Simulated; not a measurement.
Level of theory: DFT PBE, scalar-relativistic, plane waves, PAW. All cells share a 420 eV cutoff and Γ-centred k meshes spaced at most about 0.3 Å⁻¹ (about 0.25 or finer for metals, 2π included). No spin polarisation.

Each guess is relaxed in cell and atoms at zero pressure, on a coarse mesh first where it starts far from rest and then on a converged one. The steps can't lower the symmetry of the start, but it can rise. Energies are static (0 K, no zero-point motion).

Two unrelaxed guesses for MgCd3Se2:

A.

```xyz
6
Lattice="3.5759 0.0000 0.0000 0.0000 3.5759 0.0000 0.0000 0.0000 10.6908" Properties=species:S:1:pos:R:3 pbc="T T T"
Mg    0.0000    0.0000    0.0000
Cd    1.7879    1.7879    1.9643
Cd    1.7879    1.7879    5.3454
Cd    1.7879    1.7879    8.7265
Se    0.0000    0.0000    3.5735
Se    0.0000    0.0000    7.1173
```

B.

```xyz
6
Lattice="4.3597 0.0000 0.0000 -2.1799 3.7756 0.0000 0.0000 0.0000 8.6062" Properties=species:S:1:pos:R:3 pbc="T T T"
Mg    2.1799    1.2585    4.3031
Cd    2.1799    1.2585    0.0000
Cd    0.0000    0.0000    4.3031
Cd    0.0000    0.0000    0.0000
Se    0.0000    2.5171    6.4719
Se    0.0000    2.5171    2.1342
```

Question: Which guess leads to the lower structure, and by how much?

Answer: A ends lower, by 293 meV/atom. A: P4/mmm at 22.8 Å³/atom → P4/mmm at 26.1 Å³/atom; B: P-6m2 at 23.6 Å³/atom → P-6m2 at 25.5 Å³/atom. Counting Se atoms around Cd and Mg (those within 1.25 times the shortest such distance or 1.15 times the sum of covalent radii, 1.27 where that leaves under three; the shortest distance is added where it exceeds 1.18 times the sum of covalent radii; a slash parts the counts of unlike sites), the end of A has Mg 2, Cd 4/8 from 3.8 Å and the end of B has Mg 6 from 3.2 Å, Cd 6 from 3.2 Å/6 from 3.6 Å. End of A. Conventional cell: a = 3.946 Å, c = 10.041 Å. Around Mg lie 2 Se at 2.50 Å and 8 Cd at 3.21 Å; Cd on a site of symmetry 4mm has 4 Se at 2.94 Å, 1 Cd at 3.16 Å, 4 Mg at 3.21 Å and 1 Cd at 3.44 Å; Se has 1 Mg at 2.50 Å, 4 Cd at 2.94 Å and 4 Cd at 3.76 Å; 1 more site not described. End of B. Conventional cell: a = 4.726 Å, c = 7.904 Å. Mg has 3 Cd at 2.73 Å and 6 Se at 3.19 Å; around Cd on its first site lie 3 Cd at 2.73 Å and 6 Se at 3.56 Å; Se is surrounded by 3 Mg at 3.19 Å, 3 Cd at 3.19 Å, 1 Se at 3.32 Å and 6 Cd at 3.56 Å; 2 more sites not described.

Ends held by symmetry can be saddle points. Neither end is the lowest form computed: that has space group P-3m1 (No. 164) and lies 243 meV/atom below the better end. Some candidate types were left out of the draw beforehand, so a known form may be missing.
